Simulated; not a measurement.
# GdSe (rocksalt): how the settings move a single-point run

How sensitive is a single-point run of GdSe (rocksalt) to its settings? A reference run comes first, then two runs with altered input.

Program: an electronic-structure code. Level of theory: reference: DFT PBE+U, scalar-relativistic, plane waves, PAW. These are calculated values, not measurements.

6 further runs of the same task are left out: 3 for a known fault of the program, 2 that didn't finish, 1 set aside as unsound or not needed.

### Step 1. The system as given

The structure is cubic, space group Fm-3m (No. 225). The conventional cell has a = 5.771 Å, b = 5.771 Å, c = 5.771 Å, α = 90.00°, β = 90.00°, γ = 90.00°. Gd (site symmetry m-3m) is surrounded by 6 Se at 2.89 Å. Se (site symmetry m-3m) has 6 Gd at 2.89 Å as nearest neighbours.

Structure file:

```
CELL_PARAMETERS angstrom
0.00000 2.88550 2.88550
2.88550 0.00000 2.88550
2.88550 2.88550 0.00000
ATOMIC_POSITIONS crystal
Gd 0.50000 0.50000 0.50000
Se 0.00000 0.00000 0.00000
```

### Step 2. Reference

Input file input.yaml:

```yaml
crystal:
  lattice:
    - [0.0, 2.8855003553, 2.8855003553]
    - [2.8855003553, 0.0, 2.8855003553]
    - [2.8855003553, 2.8855003553, 0.0]
  atoms:
    - { symbol: Gd, position: [0.5, 0.5, 0.5], spin: 7.0 }
    - { symbol: Se, position: [0.0, 0.0, 0.0] }
basis:
  ecutwfc: 420
  ecutrho_ratio: 4
kpoints:
  mp_grid: { grid: [8, 8, 8] }
hamiltonian:
  xc: pbe
  hubbard: { sites: [{ species: Gd, l: f, u_eff: 6.0 }] }
scf:
  occupations: { method: gaussian, width: 0.05 }
  lower_state_search: "off"
output:
  forces: true
  stress: true
  eigenvalues: true
  populations: true
  hubbard: { sites: [{ species: Gd, l: f }] }
magnetization:
  spin_polarized: true
checkpoint:
  read: start.run
  write: ck
  compress: false
  write_wavefunctions: false
  write_every: 100000
```

Run with:

```console
dft run input.yaml --threads 4 --pin off --max-ram 6144MiB --backend cpu --events-out ev --progress --plain --runs-dir out
```

### Step 3. Changing settings: ecutwfc 700 eV, lower_state_search left out

Input file input.yaml:

```yaml
crystal:
  lattice:
    - [0.0, 2.8855003553, 2.8855003553]
    - [2.8855003553, 0.0, 2.8855003553]
    - [2.8855003553, 2.8855003553, 0.0]
  atoms:
    - { symbol: Gd, position: [0.5, 0.5, 0.5], spin: 7.0 }
    - { symbol: Se, position: [0.0, 0.0, 0.0] }
basis:
  ecutwfc: "700 eV"
  ecutrho_ratio: 4
kpoints:
  mp_grid: { grid: [8, 8, 8] }
hamiltonian:
  xc: pbe
  hubbard: { sites: [{ species: Gd, l: f, u_eff: 6.0 }] }
scf:
  occupations: { method: gaussian, width: 0.05 }
output:
  forces: true
  stress: true
magnetization:
  spin_polarized: true
```

### Step 4. Changed: mp_grid.grid [10, 10, 10], hubbard.sites [{species: Gd, l: f, u_eff: 8.0}], hubbard.double_counting fll, lower_state_search left out

Input file input.yaml:

```yaml
crystal:
  lattice:
    - [0.0, 2.8855003553, 2.8855003553]
    - [2.8855003553, 0.0, 2.8855003553]
    - [2.8855003553, 2.8855003553, 0.0]
  atoms:
    - { symbol: Gd, position: [0.5, 0.5, 0.5], spin: 7.0 }
    - { symbol: Se, position: [0.0, 0.0, 0.0] }
basis:
  ecutwfc: 420
  ecutrho_ratio: 4
kpoints:
  mp_grid: { grid: [10, 10, 10] }
hamiltonian:
  xc: pbe
  hubbard: { sites: [{ species: Gd, l: f, u_eff: 8.0 }], double_counting: fll }
scf:
  occupations: { method: gaussian, width: 0.05 }
output:
  forces: true
  stress: true
magnetization:
  spin_polarized: true
```

What does the calculation give? Wanted: for each run, ending; energy change; pressure; gap; abs. moment; force.

As calculated:

| run | ending | energy change | pressure (GPa) | gap (eV) | abs. moment (μB) | force (eV/Å) | cycles | time |
| --- | --- | --- | --- | --- | --- | --- | --- | --- |
| reference | converged | 0 | 3.1 | 0.00 | 7.34 | 0.00 | - | 2.1 s |
| 1: ecutwfc 700 eV, lower_state_search left out | converged | -1.1 meV/atom | 3.1 | 0.00 | 7.34 | 0.00 | 10 | 4.5 s |
| 2: mp_grid.grid [10, 10, 10], hubbard.sites [{species: Gd, l: f, u_eff: 8.0}], hubbard.double_counting fll, lower_state_search left out | converged | +14.9 meV/atom (U changed: no physical gain or loss) | 3.4 | 0.00 | 7.35 | 0.00 | 10 | 3.6 s |

Times don't compare one to one where runs were asked for different outputs or read a saved state (see the inputs); cycles may leave out searches for a lower state.

Residual by cycle in the longest SCF loop of each run; runs are numbered as in the table. The quantity is the density residual dr2, in eV.

| cycle | reference | run 1 | run 2 |
| --- | --- | --- | --- |
| 1 | 3.3e-4 | 4.28 | 3.88 |
| 2 | 1.5e-4 | 1.74 | 1.6 |
| 3 | 3.4e-5 | 0.143 | 0.106 |
| 4 | 1.3e-6 | 0.0338 | 0.00892 |
| 5 | 8.7e-8 | 0.00318 | 0.00263 |
| 6 | 1.6e-8 | 4.1e-4 | 1.6e-4 |
| 7 | - | 1.7e-5 | 1.5e-5 |
| 8 | - | 7.7e-7 | 1.8e-6 |
| 9 | - | 4.4e-8 | 3.1e-7 |
| 10 | - | 3.9e-9 | 7.4e-8 |

What this shows: «ecutwfc 700 eV, lower_state_search left out» moves the energy by -1.1 meV/atom. A changed U is a change of model: its shifts are not errors of convergence.

Time and hardware: 4 timed runs behind this (inputs of 2 atoms; 1 unconverged or failed) lasted 2.1 to 64 s of wall time each, on 4 threads of Arm Neoverse V1. Of these: PBE+U single point, 2.1 s. The hosts were shared, so the times are rough. The program was a development build.
